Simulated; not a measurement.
Method: DFT PBE, scalar-relativistic, plane waves, PAW. Each cell gets a short relaxation within its symmetry: 420 eV, a coarse mesh through Γ, smearing of 0.15 eV, at most 16 steps to 0.08 eV/Å and 0.8 GPa. No spin polarisation. Energies are free energies per atom, good to about 0.1 eV/atom between metallic cells, end volumes are rough, and groups of ends are read at 0.1 Å.

Two trial cells of Cd₄Sb₂O, not yet relaxed:

A.

```cif
data_structure
_symmetry_space_group_name_H-M 'I4/mmm'
_symmetry_Int_Tables_number 139
_cell_length_a 4.6466
_cell_length_b 4.6466
_cell_length_c 14.0795
_cell_angle_alpha 90.000
_cell_angle_beta 90.000
_cell_angle_gamma 90.000
_cell_volume 303.99
loop_
_atom_site_label
_atom_site_type_symbol
_atom_site_symmetry_multiplicity
_atom_site_Wyckoff_symbol
_atom_site_fract_x
_atom_site_fract_y
_atom_site_fract_z
_atom_site_occupancy
Cd1 Cd 4 c 0.00000 0.50000 0.00000 1
Cd2 Cd 4 d 0.00000 0.50000 0.25000 1
Sb1 Sb 4 e 0.00000 0.00000 0.34811 1
O1 O 2 a 0.00000 0.00000 0.00000 1
```

B.

```cif
data_structure
_symmetry_space_group_name_H-M 'P-3m1'
_symmetry_Int_Tables_number 164
_cell_length_a 5.3243
_cell_length_b 5.3243
_cell_length_c 6.8183
_cell_angle_alpha 90.000
_cell_angle_beta 90.000
_cell_angle_gamma 120.000
_cell_volume 167.39
loop_
_atom_site_label
_atom_site_type_symbol
_atom_site_symmetry_multiplicity
_atom_site_Wyckoff_symbol
_atom_site_fract_x
_atom_site_fract_y
_atom_site_fract_z
_atom_site_occupancy
Cd1 Cd 3 f 0.50000 0.00000 0.50000 1
Cd2 Cd 1 b 0.00000 0.00000 0.50000 1
Sb1 Sb 2 d 0.33333 0.66667 0.00809 1
O1 O 1 a 0.00000 0.00000 0.00000 1
```

Question: Does the order of the two change on relaxation?

Answer: As given, A is lower by 0.47 eV/atom. Relaxed, A is lower by 0.33 eV/atom, so the order holds. A goes from I4/mmm at 21.7 Å³/atom to I4/mmm at 24.5 Å³/atom and gains 0.17 eV/atom. B goes from P-3m1 at 23.9 Å³/atom to P6/mmm at 22.6 Å³/atom and gains 0.32 eV/atom. The closest pair in B goes from Cd–Cd at 2.66 Å to Cd–O at 2.64 Å. At the end: counting Cd or Sb atoms around O (for each partner element, those within 1.25 times its shortest distance or 1.15 times the sum of covalent radii, where it is the nearest in units of that sum or under 1.3; the shortest distance is added where it exceeds 1.18 times the sum of covalent radii), A has O 4 and B has O 2 from 2.6 Å.

These runs have no spin–orbit coupling, which can matter for Sb.

Run times: of two of the runs behind this (PBE cell relaxation; inputs of 7 atoms), the shorter took 45 s of wall time and the longer 80 s, on one thread of Arm Neoverse V2. Launch command: `dft run input.yaml --threads 1 --pin off --max-ram 2560MiB --backend cpu --events-out ev --progress --plain --runs-dir out`. The hosts were shared, so the times are rough. The program was a development build.
